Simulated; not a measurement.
All numbers below come from DFT PBE, scalar-relativistic, plane waves, PAW. All cells share a 420 eV cutoff and Γ-centred k meshes spaced at most about 0.3 Å⁻¹ (about 0.25 or finer for metals, 2π included). No spin polarisation in the final relaxations.

These are static total energies at zero pressure.

Two relaxed structures of Zr₃B:

1.

```cif
data_structure
_symmetry_space_group_name_H-M 'Pm-3n'
_symmetry_Int_Tables_number 223
_cell_length_a 5.2710
_cell_length_b 5.2710
_cell_length_c 5.2710
_cell_angle_alpha 90.000
_cell_angle_beta 90.000
_cell_angle_gamma 90.000
_cell_volume 146.45
loop_
_atom_site_label
_atom_site_type_symbol
_atom_site_symmetry_multiplicity
_atom_site_Wyckoff_symbol
_atom_site_fract_x
_atom_site_fract_y
_atom_site_fract_z
_atom_site_occupancy
Zr1 Zr 6 c 0.25000 0.00000 0.50000 1
B1 B 2 a 0.00000 0.00000 0.00000 1
```

2.

```cif
data_structure
_symmetry_space_group_name_H-M 'Pm-3m'
_symmetry_Int_Tables_number 221
_cell_length_a 4.1530
_cell_length_b 4.1530
_cell_length_c 4.1530
_cell_angle_alpha 90.000
_cell_angle_beta 90.000
_cell_angle_gamma 90.000
_cell_volume 71.63
loop_
_atom_site_label
_atom_site_type_symbol
_atom_site_symmetry_multiplicity
_atom_site_Wyckoff_symbol
_atom_site_fract_x
_atom_site_fract_y
_atom_site_fract_z
_atom_site_occupancy
Zr1 Zr 3 c 0.50000 0.50000 0.00000 1
B1 B 1 a 0.00000 0.00000 0.00000 1
```

**Question.** Which is lower in energy, and by how much?

**Answer.** Cell 2 is lower, by 38 meV/atom. Cell 1 has the A15 type, space group Pm-3n (No. 223), 18.3 Å³/atom and no gap on its mesh; cell 2 has the Cu3Au (L1_2) type, space group Pm-3m (No. 221), 17.9 Å³/atom and no gap. Counting Zr atoms around B (those within 1.25 times the shortest such distance or 1.15 times the sum of covalent radii), cell 1 and cell 2 both have B 12. Even the lower one lies +0.21 eV/atom against the reference forms of the elements (uncorrected), so neither is stable at this level. Both come from invented guesses.

Cells relaxed within their symmetry can be saddle points.

Timing: of two of the runs behind this (PBE cell relaxation; inputs of 4 to 8 atoms), the shorter needed 25 s of wall time and the longer 54 s, on one thread of Intel Xeon Platinum 8488C (Sapphire Rapids). Launch command: `dft run input.yaml --threads 1 --pin off --max-ram 2560MiB --backend cpu --events-out ev --progress --plain --runs-dir out`. The hosts were shared, and the program was a development build.
